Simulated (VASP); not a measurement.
## ZrSe₂ in VASP 6.6.1, relaxation

INCAR

```
LCHARG = .FALSE.
EDIFFG = -5E-3
SIGMA = 0.02
EDIFF = 1E-7
NELM = 84
GGA = PS
IBRION = 2
LASPH = .TRUE.
LWAVE = .FALSE.
PREC = Accurate
ENCUT = 600
NBANDS = 19
NSW = 30
LREAL = .FALSE.
ISIF = 3
ISMEAR = -1
ALGO = Eigenval
```

KPOINTS

```
KPOINTS created by Atomic Simulation Environment
0
Gamma
6 6 6
0 0 0
```

POSCAR

```
Zr Se
 1.0000000000000000
     0.0000000000000000    3.2954923441682658    3.2954923441682658
     3.2954923441682658   -0.0000000000000000    3.2954923441682658
     3.2954923441682658    3.2954923441682658    0.0000000000000000
 Zr  Se
   1   2
Cartesian
  0.0000000000000000 -0.0000000000000000 -0.0000000000000000
  1.6477461720841329  1.6477461720841329  1.6477461720841329
  4.9432385162523982  4.9432385162523982  4.9432385162523982
```

The recommended PBE PAW datasets give the neutral cell 24 valence electrons.

Command

```
mpirun -np 1 vasp_std
```

Question: How does this run end, and what does it give?

Answer: It converged. Results: relaxed cell vector lengths 8.479, 8.479, 8.479 Å; relaxed cell volume 431.00 Å³.

OSZICAR

```
N       E                     dE             d eps       ncg     rms          rms(c)
EIG:   1     0.178764048380E+04    0.17876E+04    0.00000E+00     0   0.000E+00
EIG:   2     0.178764048380E+04   -0.47294E-10    0.00000E+00     0   0.000E+00
EIG:   3     0.178764048380E+04   -0.70031E-10    0.00000E+00     0   0.000E+00
EIG:   4     0.178764048380E+04    0.11187E-09    0.00000E+00     0   0.000E+00
EIG:   5     0.178764048380E+04    0.22737E-11    0.00000E+00     0   0.000E+00    0.174E+02
EIG:   6     0.190767425642E+04    0.12003E+03    0.00000E+00     0   0.000E+00    0.105E+02
EIG:   7     0.201024058159E+04    0.10257E+03    0.00000E+00     0   0.000E+00    0.784E+00
EIG:   8     0.201380903769E+04    0.35685E+01    0.00000E+00     0   0.000E+00    0.402E-01
EIG:   9     0.201382397152E+04    0.14934E-01    0.00000E+00     0   0.000E+00    0.299E-01
EIG:  10     0.201382821325E+04    0.42417E-02    0.00000E+00     0   0.000E+00    0.846E-03
...
       N       E                     dE             d eps       ncg     rms          rms(c)
EIG:   1     0.105971075029E+04   -0.36608E-05    0.00000E+00     0   0.000E+00    0.367E-03
EIG:   2     0.105971075022E+04   -0.67818E-07    0.00000E+00     0   0.000E+00
  25 F= 0.10597108E+04 E0= 0.10597127E+04  d E =-.815794E-05
       N       E                     dE             d eps       ncg     rms          rms(c)
EIG:   1     0.105971074636E+04   -0.39273E-05    0.00000E+00     0   0.000E+00    0.733E-03
EIG:   2     0.105971074623E+04   -0.13737E-06    0.00000E+00     0   0.000E+00    0.440E-03
EIG:   3     0.105971074634E+04    0.11276E-06    0.00000E+00     0   0.000E+00    0.921E-05
EIG:   4     0.105971074634E+04   -0.25580E-09    0.00000E+00     0   0.000E+00
  26 F= 0.10597107E+04 E0= 0.10597127E+04  d E =-.120423E-04
```

```tsv
ionic step	ΔE (meV/atom)	volume (Å³)	largest force (eV/Å)	pressure (GPa)	electronic steps
1	0.0	71.58	0.000	1925.89	14
2	-132863.4	233761.51	0.000	-0.03	12
3	-137565.1	199431.89	0.000	-0.04	11
4	-141652.1	167989.01	0.000	-0.06	8
5	-193067.7	26104.69	0.000	-0.68	11
6	-260768.8	4833.98	0.000	-3.85	11
7	-305006.7	1167.65	0.000	-7.84	11
20	-318039.2	431.21	0.000	-0.02	2
21	-318039.2	431.21	0.000	-0.02	2
22	-318039.2	431.20	0.000	-0.02	2
23	-318039.2	431.19	0.000	-0.01	2
24	-318039.2	431.16	0.000	-0.01	2
25	-318039.2	431.11	0.000	-0.01	2
26	-318039.2	431.00	0.000	0.00	4
```

These settings aren't sound, so the numbers aren't properties of the crystal. The volume moved far on the plane waves of the start cell, so a restart from CONTCAR is due.

The fault: no self-consistency without orbitals.

On sound settings the PBEsol relaxation ends at 68.93 Å³.

Time and hardware: the VASP run behind this (3 atoms in its input) took 2.4 min (wall time) on one MPI rank of Intel Xeon Platinum 8488C. The host was shared, so the time is rough.
